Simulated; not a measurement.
The calculation used an electronic-structure code, DFT PBE, scalar-relativistic, plane waves, PAW. All cells share a 420 eV cutoff and Γ-centred k meshes spaced at most about 0.3 Å⁻¹ (about 0.25 or finer for metals, 2π included). No spin polarisation.

Temperature and zero-point effects are left out.

Two relaxed structures of GeSb2Te4:

A.

```
Ge Sb Te
1.0
    -3.06648    3.06648    6.06962
     3.06648   -3.06648    6.06962
     3.06648    3.06648   -6.06962
Ge Sb Te
1 2 4
Direct
  0.00000 0.00000 0.00000
  0.25000 0.75000 0.50000
  0.75000 0.25000 0.50000
  0.75162 0.75162 0.00000
  0.24838 0.24838 0.00000
  0.00000 0.50000 0.50000
  0.50000 0.00000 0.50000
```

B.

```
Ge Sb Te
1.0
     2.14885    1.24064   14.13027
    -2.14885    1.24064   14.13027
     0.00000   -2.48128   14.13027
Ge Sb Te
1 2 4
Cartesian
  0.0000 0.0000 24.2163
  0.0000 0.0000 18.0557
  0.0000 0.0000 42.2936
  0.0000 0.0000 36.9374
  0.0000 0.0000 5.6358
  0.0000 0.0000 30.1376
  0.0000 0.0000 12.2869
```

Task: Which would you expect to be lower, and how large is the difference?

Result: B is lower, by 124 meV/atom. A has space group I4/mmm (No. 139), 32.6 Å³/atom and no gap on its mesh; B has space group R3m (No. 160), 32.3 Å³/atom and a gap of 0.33 eV. Counting all near atoms (for each partner element, those within 1.25 times its shortest distance or 1.15 times the sum of covalent radii, where it is the nearest in units of that sum or under 1.3; a plus sign parts groups by distance over the sum of covalent radii; a slash parts the counts of unlike sites), A has Ge 6, Sb 6, Te 4/5 and B has Ge 3+3, Sb 6, Te 3/3+3/6. In A, around Ge lie 6 Te at 3.02–3.07 Å; Sb has 6 Te at 3.03–3.07 Å; Te on a site of symmetry 4mm has 1 Ge at 3.02 Å and 4 Sb at 3.07 Å; 1 more site not described. In B, Ge is surrounded by 3 Te at 2.85 Å and 3 Te at 3.32 Å; Sb on its first site is surrounded by 3 Te at 3.01 Å and 3 Te at 3.22 Å; Te on its first site has 3 Ge at 2.85 Å; 4 more sites not described. Origin: A, invented; B, reached from a Materials Project cell, among other starts. The lowest form computed isn't among them: it has space group R-3m (No. 166), 32.4 Å³/atom and lies 9 meV/atom below the best shown.

Weakly bound directions are ill-defined at this level, which has no dispersion term (R3m), and this can change margins and order among such cells. Spin–orbit coupling, which can matter for Sb and Te, is left out. Kohn–Sham gaps at this level usually fall short of measured ones. The missing spin–orbit coupling can work the other way here. Cells relaxed within their symmetry can be saddle points. Some structure types and database cells were kept out of the candidates from the start, so a known form may be missing.
